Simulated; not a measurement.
System: PrN (rock salt type), 2 atoms in the cell.

These are results of PBE, all-electron LAPW, point nucleus (development build), not measurements.

k-mesh 8×8×8 Γ-centred; Fermi–Dirac smearing of 0.1 eV; no spin polarisation; no spin–orbit coupling.

```xyz
2
Lattice="0.0000 2.5825 2.5825 2.5825 0.0000 2.5825 2.5825 2.5825 0.0000" Properties=species:S:1:pos:R:3 pbc="T T T"
Pr    0.0000    0.0000    0.0000
N     2.5825    2.5825    2.5825
```

**Question.** Would the cell expand or shrink if it were free to relax?

**Answer.** The pressure is -11.52 GPa, so at these settings the cell is stretched and would shrink.

The k-mesh is modest, so these values aren't fully converged in k. The open f shell is treated without spin here, so this is a model state and not the ground state.
